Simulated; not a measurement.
SiO₂, SnO₂, PbO₂: one prototype (anatase), with Si, Sn, Pb on the same site. Each was relaxed with r2SCAN in a PAW code, and the gaps are read on those cells (d direct, i indirect). Simulated, non-magnetic, generated structures, which need not be known phases.

(1) Order them by the HSE06 gap, smallest first (an overlap counts as negative).
A. SiO₂
B. PbO₂
C. SnO₂

(2) And by the lattice length a, shortest first.
A. PbO₂
B. SiO₂
C. SnO₂

## Answers

(1) B (0.69 eV), C (3.39 eV), A (8.37 eV).

(2) B (3.490 Å), C (3.999 Å), A (4.228 Å).

Spin-orbit coupling is left out; in compounds of Pb, Bi, Tl or Hg it can lower a gap by up to about 1 eV, split its edges or invert the bands.

Timing: 17 timed runs behind this took 3.7 to 86 s of wall time each (median 31 s), on 2 threads of AMD EPYC 7R13 (Zen 3), plus one NVIDIA H100 GPU for 4 of the runs. Shared hosts; development build.
